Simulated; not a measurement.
# Structure optimisation: platinum, dhcp

Method: DFT, r2SCAN, plane waves (500 eV) with PAW, scalar-relativistic. The PAW files were generated under PBE, with cores re-solved for the functional.

k-point mesh 13×13×4, Fermi-Dirac smearing 0.1 eV, no spin polarisation. Cell and atoms relax.

Starting structure:

```
CELL_PARAMETERS angstrom
2.77405 0.00000 0.00000
-1.38702 2.40239 0.00000
0.00000 0.00000 9.06004
ATOMIC_POSITIONS crystal
Pt 0.00000 0.00000 0.00000
Pt 0.00000 0.00000 0.50000
Pt 0.33333 0.66667 0.25000
Pt 0.66667 0.33333 0.75000
```

Task: What cell does the relaxation end in?

Result: P6_3/mmc with a = 2.765 Å, c = 9.281 Å (c/a = 3.357); 15.36 Å³ per atom against 15.09 at the start (1.8 %).

Task: How much energy does the relaxation gain?

Result: 6.9 meV per atom.

Path of the relaxation (the plane waves are chosen anew near the end, which can shift the energy a little):

```tsv
step	E − E(final) (meV/atom)	V (Å³/atom)	P (GPa)	max force (eV/Å)
0	6.94	15.095	4.78	0.000
1	0.99	15.375	-0.37	0.000
2	0.47	15.382	-0.47	0.000
3	0.13	15.357	0.04	0.000
4	0.00	15.357	0.05	0.000
5	0.00	15.360	0.00	0.000
6	0.00	15.360	0.00	0.000
```

Cost: the r2SCAN relaxation behind this (4 atoms in its input) needed 2.6 min of wall time on one thread of Intel Xeon Platinum 8259CL (Skylake/Cascade Lake). Launch command: `dft run input.yaml --threads 1 --pin off --max-ram 3584MiB --backend cpu --events-out ev --progress --plain --runs-dir out`. The host was shared, so the time is rough. The program was a development build.
